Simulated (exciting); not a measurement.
# Rb L₃-edge absorption of RbBr, all-electron BSE

How far do the exchange and direct terms reshape the Rb L₃ edge of RbBr?

Main program and level: exciting sodium; X-ray absorption, core-level Bethe-Salpeter equation, exchange and statically screened direct term, Tamm-Dancoff, all-electron LAPW+lo LDA.

The database entry behind the starting cell differs from later determinations by our own check (about 0.5 % short), so it need not match the best structure at ambient conditions.

## 1. Set-up

Symmetry: Fm-3m, No. 225, cubic system. Conventional cell: a = 6.854 Å, b = 6.854 Å, c = 6.854 Å, α = 90.00°, β = 90.00°, γ = 90.00°. Nearest to Rb lie 6 Br at 3.43 Å. Br has 6 Rb at 3.43 Å nearest. Farther neighbours and most contacts between anions are not listed.

Coordinates:

```xyz
2
Lattice="0.0000 3.4270 3.4270 3.4270 0.0000 3.4270 3.4270 3.4270 0.0000" Properties=species:S:1:pos:R:3 pbc="T T T"
Rb    0.0000    0.0000    0.0000
Br    3.4270    3.4270    3.4270
```

Differences between curves are given as r.m.s. difference over r.m.s. height.

## 2. Ground state

The species files are the program's own, with muffin-tin radii set in the input.

File input.xml:

```
<input>
  <title>RbBr</title>
  <structure speciespath="." autormt="false" epslat="1.0e-5">
    <crystal>
      <basevect>0.0000000000 6.4760914279 6.4760914279</basevect>
      <basevect>6.4760914279 0.0000000000 6.4760914279</basevect>
      <basevect>6.4760914279 6.4760914279 0.0000000000</basevect>
    </crystal>
    <species speciesfile="Rb.xml" rmt="2.464">
      <atom coord="0.0000000000 0.0000000000 0.0000000000"/>
    </species>
    <species speciesfile="Br.xml" rmt="2.300">
      <atom coord="0.5000000000 0.5000000000 0.5000000000"/>
    </species>
  </structure>
  <groundstate do="fromscratch" xctype="LDA_PW" ngridk="3 3 3" rgkmax="7" gmaxvr="14" nempty="8" swidth="0.001" maxscl="100" epsengy="1e-5"/>
</input>
```

Launch:

```bash
> OMP_NUM_THREADS=1 mpirun -n 4 exciting
```

What it wrote:

```text
EXCITING SODIUM started
********************************************************************************
* Ground-state run starting from atomic densities                              *
********************************************************************************
+ Starting initialization                                                      +
 Lattice vectors (cartesian) :
      0.0000000000      6.4760914279      6.4760914279
      6.4760914279      0.0000000000      6.4760914279
      6.4760914279      6.4760914279      0.0000000000
 Reciprocal lattice vectors (cartesian) :
     -0.4851062850      0.4851062850      0.4851062850
      0.4851062850     -0.4851062850      0.4851062850
      0.4851062850      0.4851062850     -0.4851062850
 Unit cell volume                           :     543.2114428124
 Brillouin zone volume                      :       0.4566365763
 Species :    1 (Rb)
     parameters loaded from                 :    Rb.xml
     name                                   :    rubidium
     nuclear charge                         :     -37.00000000
     electronic charge                      :      37.00000000
     atomic mass                            :  155798.26850000
     muffin-tin radius                      :       2.46400000
     # of radial points in muffin-tin       :     400
     atomic positions (lattice) :
       1 :   0.00000000  0.00000000  0.00000000
 Species :    2 (Br)
     parameters loaded from                 :    Br.xml
     name                                   :    bromine
     nuclear charge                         :     -35.00000000
     electronic charge                      :      35.00000000
     atomic mass                            :  145656.08150000
     muffin-tin radius                      :       2.30000000
     # of radial points in muffin-tin       :     350
     atomic positions (lattice) :
       1 :   0.50000000  0.50000000  0.50000000
 Total number of atoms per unit cell        :       2
 Spin treatment                             :    spin-unpolarised
 Number of Bravais lattice symmetries       :      48
 Number of crystal symmetries               :      48
 k-point grid                               :       3    3    3
 Total number of k-points                   :       4
 k-point set is reduced with crystal symmetries
 R^MT_min * |G+k|_max (rgkmax)              :       7.00000000
 Species with R^MT_min                      :       2 (Br)
 Maximum |G+k| for APW functions            :       3.04347826
 Maximum |G| for potential and density      :      14.00000000
 G-vector grid sizes                        :      45    45    45
 Total number of G-vectors                  :   25125
 Maximum angular momentum used for
     APW functions                          :       8
     computing H and O matrix elements      :       8
     potential and density                  :       8
     inner part of muffin-tin               :       2
 Total nuclear charge                       :     -72.00000000
 Total electronic charge                    :      72.00000000
 Total core charge                          :      46.00000000
 Total valence charge                       :      26.00000000
 Number of empty states                     :       8
 Total number of valence states             :      22
 Maximum Hamiltonian size                   :     282
 Maximum number of plane-waves              :     259
 Total number of local-orbitals             :      23
 Exchange-correlation type                  :       3
     Perdew-Wang, Phys. Rev. B 45, 13244 (1992)
 Smearing scheme                            :    Gaussian
 Smearing width                             :       0.00100000
 Using multisecant Broyden potential mixing
+ Ending initialization                                                        +
********************************************************************************
* Groundstate module started                                                   *
********************************************************************************
 Output level for this task is set to normal
+ Self-consistent loop started                                                 +
 Density and potential initialised from atomic data
+ SCF iteration number :    1                                                  +
 Total energy                               :     -5584.03193811
 _______________________________________________________________
 Fermi energy                               :         0.02848655
 Kinetic energy                             :      5727.99234901
 Coulomb energy                             :    -11125.67316368
 Exchange energy                            :      -179.79391269
 Correlation energy                         :        -6.55721075
 DOS at Fermi energy (states/Ha/cell)       :         0.00000000
 Electron charges :
     core                                   :        46.00000000
     core leakage                           :         0.00024574
     valence                                :        26.00000000
     interstitial                           :         3.46339134
     charge in muffin-tin spheres :
                  atom     1    Rb          :        35.13167419
                  atom     2    Br          :        33.40493447
     total charge in muffin-tins            :        68.53660866
     total charge                           :        72.00000000
 Estimated fundamental gap                  :         0.17083827
        valence-band maximum at    1      0.0000  0.0000  0.0000
     conduction-band minimum at    1      0.0000  0.0000  0.0000
[... further iterations ...]
| Convergence targets achieved. Performing final SCF iteration                 +
 Total energy                               :     -5581.44348361
 _______________________________________________________________
 Fermi energy                               :         0.04853461
 Kinetic energy                             :      5729.93772416
 Coulomb energy                             :    -11125.10645883
 Exchange energy                            :      -179.72127240
 Correlation energy                         :        -6.55347653
 DOS at Fermi energy (states/Ha/cell)       :         0.00000000
 Electron charges :
     core                                   :        46.00000000
     core leakage                           :         0.00024466
     valence                                :        26.00000000
     interstitial                           :         3.60627499
     charge in muffin-tin spheres :
                  atom     1    Rb          :        35.17194749
                  atom     2    Br          :        33.22177752
     total charge in muffin-tins            :        68.39372501
     total charge                           :        72.00000000
 Estimated fundamental gap                  :         0.14513190
        valence-band maximum at    1      0.0000  0.0000  0.0000
     conduction-band minimum at    1      0.0000  0.0000  0.0000
+ Self-consistent loop stopped                                                 +
 STATE.OUT is written
********************************************************************************
* Groundstate module stopped                                                   *
********************************************************************************
 Total time spent (seconds)                 :        17.94
- CAUTION! Warnings have been written in file WARNING.OUT !                    -
| EXCITING SODIUM stopped                                                      =
```

Elapsed: 20 s, on 4 MPI ranks of Arm Neoverse V2, shared host.

The warnings file holds hints only, no warning.

The mesh shows a gap of 3.95 eV. Core levels (Dirac, from the valence top):

```csv
atom,level,energy (eV)
Rb,2s1/2,-1996.8
Rb,2p1/2,-1812.0
Rb,2p3/2,-1751.3
Rb,3s1/2,-289.2
Rb,3p1/2,-223.0
Rb,3p3/2,-213.9
Rb,3d3/2,-97.5
Rb,3d5/2,-95.9
```

## 3. A richer basis for the empty states

Each species file gets more local orbitals, built from u and its energy derivative at 0.15 Ha and u at 0.9 Ha.

input.xml is that of step 2.

File SPECIES.xml, added lines:

```
<lo l="L">  <!-- L = 0, 1, 2 -->
  <wf matchingOrder="0" trialEnergy="0.1500" searchE="false"/>
  <wf matchingOrder="1" trialEnergy="0.1500" searchE="false"/>
  <wf matchingOrder="0" trialEnergy="0.9000" searchE="false"/>
</lo>
```

Launch:

```bash
> OMP_NUM_THREADS=1 mpirun -n 4 exciting
```

What it wrote:

```text
EXCITING SODIUM started
********************************************************************************
* Ground-state run starting from atomic densities                              *
********************************************************************************
+ Starting initialization                                                      +
[... lattice and species ...]
 Spin treatment                             :    spin-unpolarised
 Number of Bravais lattice symmetries       :      48
[...]
+ Self-consistent loop stopped                                                 +
 STATE.OUT is written
********************************************************************************
* Groundstate module stopped                                                   *
********************************************************************************
 Total time spent (seconds)                 :        12.24
- CAUTION! Warnings have been written in file WARNING.OUT !                    -
| EXCITING SODIUM stopped                                                      =
[key lines of the parts left out:]
Total energy                               :     -5581.44372839
Fermi energy                               :         0.04864520
```

It took 14 s on 4 MPI ranks.

Against the first ground state the total energy moves by -3 meV an atom and the gap by 0.00 eV.

(Part 1 of 3 ends here.)

[Banner, clock and machine lines of the logs are left out without a mark of their own.]

[Logs are printed without paths, hosts, clocks, repeated set-up lines and the standing remarks that a program may print on its own settings, such as how far it seeks lower states.]

[Hosts, paths, dates, database ids (printed as entryN), source tags and the programs' standing remarks are cut or masked in the printed files.]
